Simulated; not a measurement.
Level of theory: DFT PBE, scalar-relativistic, plane waves, PAW. Settings: cutoff 420 eV, Γ-centred meshes spaced at most about 0.3 Å⁻¹, and about 0.25 Å⁻¹ or finer for metals (2π included), Gaussian smearing. No spin polarisation.

These are static total energies at zero pressure.

Two forms of Si₂As were relaxed alike.

A.

```xyz
6
Lattice="5.1456 0.0000 0.0000 0.0000 6.4656 0.0000 0.0000 0.0000 3.4814" Properties=species:S:1:pos:R:3 pbc="T T T"
Si    0.8761    2.4360    0.0000
Si    4.2695    4.0297    0.0000
Si    3.4489    0.7968    1.7407
Si    1.6967    5.6688    1.7407
As    0.0000    0.0000    0.0000
As    2.5728    3.2328    1.7407
```

B.

```xyz
6
Lattice="3.7182 0.0000 0.0000 0.0000 7.0343 0.0000 0.0000 0.0000 5.8555" Properties=species:S:1:pos:R:3 pbc="T T T"
Si    0.0000    5.8607    2.5840
Si    0.0000    1.1736    2.5840
Si    1.8591    2.3435    3.2715
Si    1.8591    4.6907    3.2715
As    0.0000    0.0000    0.5125
As    1.8591    3.5171    5.3429
```

Question: Which is lower in energy, and by how much?

Answer: B is lower, by 68 meV/atom. A has the anti-marcasite type, space group Pnnm (No. 58), 19.3 Å³/atom and no gap on its mesh; B has space group Pmmn (No. 59), 25.5 Å³/atom and no gap. Counting As atoms around Si (those within 1.25 times the shortest such distance or 1.15 times the sum of covalent radii), A has Si 3 and B has Si 1. A holds Si–Si pairs (shortest 2.37 Å); B holds Si–Si nets (shortest 2.30 Å). Even the lower one lies +0.39 eV/atom against the reference forms of the elements (uncorrected), so neither is stable at this level. In A, around Si lie 1 Si at 2.37 Å and 3 As at 2.56–2.59 Å; around As lie 6 Si at 2.56–2.59 Å. In B, Si has 3 Si at 2.30–2.35 Å and 1 As at 2.38 Å; As has 2 Si at 2.38 Å. Both come from invented guesses. The lowest form computed isn't among them: it has space group I4_1/amd (No. 141), 17.0 Å³/atom and lies 138 meV/atom below the best shown.

No dispersion correction is applied, so the spacing and binding between layers, chains or molecules are poorly described (Pmmn), and this can change margins and order among such cells. Cells relaxed within their symmetry can be saddle points. Some types were kept out of the candidates beforehand, so the set may lack a known form.
